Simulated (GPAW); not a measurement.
**HfGe in GPAW: convergence with density grid spacing (A)**

Input of the first run (density grid spacing (A) 0.24); the others differ in this setting and in those tied to it:

The input run.py:

```python
from ase import Atoms
from ase.dft.bandgap import bandgap
from ase.io import write
from ase.units import GPa
from gpaw import GPAW, PW

atoms = Atoms(['Hf', 'Ge'],
              cell=[[3.59576931, 0.0, 0.0],
                    [0.0, 3.59576931, 0.0],
                    [0.0, 0.0, 3.59576931]],
              scaled_positions=[[0.002007, 0.017945, 0.018792],
                                [0.51404, 0.49682, 0.474865]],
              pbc=True)

calc = GPAW(mode=PW(600),
            h=0.24,
            xc='RPBE',
            kpts={'size': (5, 5, 5), 'gamma': True},
            occupations={'name': 'fermi-dirac', 'width': 0.05},
            nbands=18,
            convergence={'density': 1e-05, 'energy': 1e-05},
            maxiter=100,
            txt='gpaw.txt')
atoms.calc = calc
energy = atoms.get_potential_energy()
forces = atoms.get_forces()
stress = atoms.get_stress()
calc.write('gs.gpw')
write('result.traj', atoms)
print(f'Energy: {energy:.6f} eV')
print('Forces (eV/A):')
print(forces.round(4))
print('Stress (GPa):', (stress / GPa).round(3))
print('Fermi level:', round(calc.get_fermi_level(), 4), 'eV')
print(f'Gap: {bandgap(calc)[0]:.4f} eV, direct: {bandgap(calc, direct=True)[0]:.4f} eV')
```

Potentials or basis: the program's PAW data sets (release 1.2.1) made for this functional, pw.

Launch:

```bash
$ OMP_NUM_THREADS=1 python run.py
```

The cell isn't the ideal one: atoms moved at random, drawn with an rms of 0.1 Å.

The cell was built by a generator and needn't be a form met in nature.

Hardware: 1 thread of Arm Neoverse V1 (shared host).

```csv
density grid spacing (A),"energy less the tightest run, at zero smearing (meV/atom)",SCF cycles,CPU time (s),peak memory (GiB)
0.24,0.25,9,17,0.18
0.2,0.05,9,23,0.18
0.17,-0.01,9,35,0.19
0.15,-0.01,9,34,0.19
0.13,0.00,9,50,0.2
0.11,0.00,9,96,0.23
0.09,0.00,9,120,0.27
```

Against the tightest run, the energy stays within 1 meV/atom from 0.24 on. The tightest run that finished is the yardstick and may itself not be fully converged.

Caveat, for the tightest run too: the k mesh is coarse. The run has no spin-orbit coupling, so splittings on Hf are missing.
